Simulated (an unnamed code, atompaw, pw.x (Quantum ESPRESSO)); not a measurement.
# V: does the PAW (atompaw) potential hold in the solid?

- Element: vanadium (V)
- Generator: atompaw 4.2.0.5
- Type: PAW
- Functional: PBE
- Relativity: scalar-relativistic
- Frozen core: [Ar]
- Valence charge: 5
- Reference configuration: 3d3 4s2 4p0
- Partial waves: 4s (bound): rc 2.95 bohr; 4s channel at 2 Ry: rc 2.95 bohr; 4p (bound, empty): rc 3.00 bohr; 4p channel at 0.7 Ry: rc 3.00 bohr; 3d (bound): rc 2.45 bohr; 3d channel at -0.05 Ry: rc 2.45 bohr
- Local potential: bessel scheme, radius 2.50 bohr
- Core correction: smooth core density matched at 1.65 bohr
- Augmentation charge: sinc compensation charge, radius 2.35 bohr; PAW radius 3.00 bohr; waves and projectors: custom polynom gramschmidtortho

Crystal test: fcc V in pw.x 7.5, no spin, 15³ k-points, Fermi–Dirac smearing 0.01 Ry, cutoffs 40/400 Ry. The reference is all-electron LAPW (unnamed code) with the same functional, mesh and smearing; V0 and B0 come from Birch–Murnaghan fits to the pressures at five volumes. Errors are pseudo minus all-electron; Δ is the rms difference of the E(V) curves that follow from these fits, minima aligned, over ±6 % about the mean V0. Mesh and smearing are coarse, so the numbers serve the comparison and aren't converged zero-temperature values; the lattice is a test structure that the element need not adopt.

```
V (Å³/atom)  P all-electron (GPa)  P pseudo (GPa)
     13.271                  9.40           13.46
     13.620                  4.23            7.75
     13.969                 -0.35            2.73
     14.318                 -4.40           -1.69
     14.667                 -7.98           -5.60
```

All-electron: a0 = 3.820 Å (V0 = 13.94 Å³/atom), B0 = 173.4 GPa.

Pseudopotential: mean pressure error (GPa): +3.15; a0 (Å): 3.842; a0 error (%): +0.57; B0 error (%): +2.2; Δ (meV/atom): 9.3. The largest radius (3.00 bohr) exceeds half the bond length (2.55 bohr), so the spheres overlap, which is one possible source of error among others. This is a poor potential for the solid.

Q: At the middle volume, how do free energy and pressure move when the wave cutoff is lowered (ecutrho held at 400 Ry)?

A:

```csv
cutoff (Ry),shift of F (meV/atom),shift of P (GPa)
18,+38.6,-0.31
24,+20.2,-0.97
32,+1.0,+0.05
```

The run at the middle volume (120 k-points, 8 iterations) took about 6.7 s on one core of a shared host (Intel(R) Xeon(R) 6975P-C, 192 threads, 378 GiB, load 46).
